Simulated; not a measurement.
Level of theory: DFT PBE, scalar-relativistic, plane waves, PAW. All cells share a 420 eV cutoff and Γ-centred k meshes spaced about 0.3 Å⁻¹ or finer (0.25 for metals, 2π included). No spin polarisation in the final relaxations.

These are static total energies at zero pressure. All come from trial cells, and lower structures may exist.

**Question.** Order these relaxed structures of K₂In₂Ag₃ by energy, lowest first, with the energy over the lowest of them.
A.

```cif
data_structure
_symmetry_space_group_name_H-M 'R-3m:H'
_symmetry_Int_Tables_number 166
_cell_length_a 6.3667
_cell_length_b 6.3667
_cell_length_c 17.9420
_cell_angle_alpha 90.000
_cell_angle_beta 90.000
_cell_angle_gamma 120.000
_cell_volume 629.84
loop_
_atom_site_label
_atom_site_type_symbol
_atom_site_symmetry_multiplicity
_atom_site_Wyckoff_symbol
_atom_site_fract_x
_atom_site_fract_y
_atom_site_fract_z
_atom_site_occupancy
K1 K 3 b 0.66667 0.33333 0.83333 1
K2 K 3 a 0.00000 0.00000 0.00000 1
In1 In 6 c 0.33333 0.66667 0.95914 1
Ag1 Ag 9 d 0.16667 0.33333 0.83333 1
```

B.

```cif
data_structure
_symmetry_space_group_name_H-M 'P-6m2'
_symmetry_Int_Tables_number 187
_cell_length_a 6.8620
_cell_length_b 6.8620
_cell_length_c 6.2720
_cell_angle_alpha 90.000
_cell_angle_beta 90.000
_cell_angle_gamma 120.000
_cell_volume 255.76
loop_
_atom_site_label
_atom_site_type_symbol
_atom_site_symmetry_multiplicity
_atom_site_Wyckoff_symbol
_atom_site_fract_x
_atom_site_fract_y
_atom_site_fract_z
_atom_site_occupancy
K1 K 1 b 0.00000 0.00000 0.50000 1
K2 K 1 e 0.66667 0.33333 0.00000 1
In1 In 2 h 0.33333 0.66667 0.25896 1
Ag1 Ag 3 j 0.13508 0.86492 0.00000 1
```

C.

```cif
data_structure
_symmetry_space_group_name_H-M 'P6/mmm'
_symmetry_Int_Tables_number 191
_cell_length_a 5.7288
_cell_length_b 5.7288
_cell_length_c 6.4159
_cell_angle_alpha 90.000
_cell_angle_beta 90.000
_cell_angle_gamma 120.000
_cell_volume 182.35
loop_
_atom_site_label
_atom_site_type_symbol
_atom_site_symmetry_multiplicity
_atom_site_Wyckoff_symbol
_atom_site_fract_x
_atom_site_fract_y
_atom_site_fract_z
_atom_site_occupancy
K1 K 2 c 0.33333 0.66667 0.00000 1
In1 In 2 e 0.00000 0.00000 0.26926 1
Ag1 Ag 3 g 0.50000 0.00000 0.50000 1
```

D.

```cif
data_structure
_symmetry_space_group_name_H-M 'P6mm'
_symmetry_Int_Tables_number 183
_cell_length_a 5.6148
_cell_length_b 5.6148
_cell_length_c 8.1694
_cell_angle_alpha 90.000
_cell_angle_beta 90.000
_cell_angle_gamma 120.000
_cell_volume 223.04
loop_
_atom_site_label
_atom_site_type_symbol
_atom_site_symmetry_multiplicity
_atom_site_Wyckoff_symbol
_atom_site_fract_x
_atom_site_fract_y
_atom_site_fract_z
_atom_site_occupancy
K1 K 1 a 0.00000 0.00000 0.72003 1
K2 K 1 a 0.00000 0.00000 0.19962 1
In1 In 2 b 0.33333 0.66667 0.85476 1
Ag1 Ag 3 c 0.50000 0.00000 0.50612 1
```

**Answer.** C (0 meV/atom), B (35 meV/atom), D (78 meV/atom), A (108 meV/atom). Forms: C P6/mmm; B P-6m2; D P6mm; A R-3m. Counting all near atoms (those within 1.25 times the shortest distance at each site; a plus sign parts nearer from farther groups; a slash parts the counts of unlike sites): C has K 15, In 8, Ag 4+4; B has K 6+6, In 5, Ag 4+2; D has K 12+1/14, In 9, Ag 4+4; A has K 6+2/12, In 3, Ag 8+2.

With atoms moved at random, P6/mmm came back. Without a clear test, and held by symmetry: P-6m2, P6mm and R-3m. Some candidate types were left out of the draw beforehand, so a known form may be missing.

Cost: 8 of the runs behind this (PBE cell relaxation; inputs of 7 atoms) needed 34 s to 4.6 min of wall time each (median 1.9 min), on one thread of Arm Neoverse V1. Launch command: `dft run input.yaml --threads 1 --pin off --max-ram 2560MiB --backend cpu --events-out ev --progress --plain --runs-dir out`. The hosts were shared, and the program was a development build.
